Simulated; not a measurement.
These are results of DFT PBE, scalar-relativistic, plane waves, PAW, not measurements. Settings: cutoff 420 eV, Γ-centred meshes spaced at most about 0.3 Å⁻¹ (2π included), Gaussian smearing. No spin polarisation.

Temperature and zero-point effects are left out.

Two forms of InGaN2 were relaxed alike.

A.

```
CELL_PARAMETERS angstrom
-2.40899 2.40899 4.73854
2.40899 -2.40899 4.73854
2.40899 2.40899 -4.73854
ATOMIC_POSITIONS crystal
In 0.50000 0.50000 0.00000
In 0.25000 0.75000 0.50000
Ga 0.00000 0.00000 0.00000
Ga 0.75000 0.25000 0.50000
N 0.87500 0.33943 0.96443
N 0.37500 0.91057 0.03557
N 0.66057 0.62500 0.53557
N 0.08943 0.12500 0.46443
```

B.

```
CELL_PARAMETERS angstrom
3.39611 0.00000 0.00000
-1.69805 2.94112 0.00000
0.00000 0.00000 5.56023
ATOMIC_POSITIONS crystal
In 0.00000 0.00000 0.99777
Ga 0.66667 0.33333 0.49553
N 0.66667 0.33333 0.14553
N 0.00000 0.00000 0.60277
```

**Question.** Which would you expect to be lower, and how large is the difference?

**Answer.** A is lower, by 45 meV/atom. A has the chalcopyrite type, space group I-42d (No. 122), 13.7 Å³/atom and a gap of 0.32 eV on its mesh; B has In and Ga ordered on wurtzite sites, space group P3m1 (No. 156), 13.9 Å³/atom and a gap of 0.22 eV. In A, In is surrounded by 4 N at 2.18 Å; Ga is surrounded by 4 N at 1.98 Å; around N lie 2 Ga at 1.98 Å and 2 In at 2.18 Å. In B, In has 4 N at 2.13–2.20 Å; around Ga lie 4 N at 1.95–2.05 Å; N on its first site has 1 Ga at 1.95 Å and 3 In at 2.13 Å; 1 more site not described. Origin: A, invented, then shaken at random and relaxed again; B, reached from a Materials Project cell. Shaken at random and relaxed again, A came back. Shaken at random and relaxed again, B came back.

Kohn–Sham gaps at this level usually fall short of measured ones.
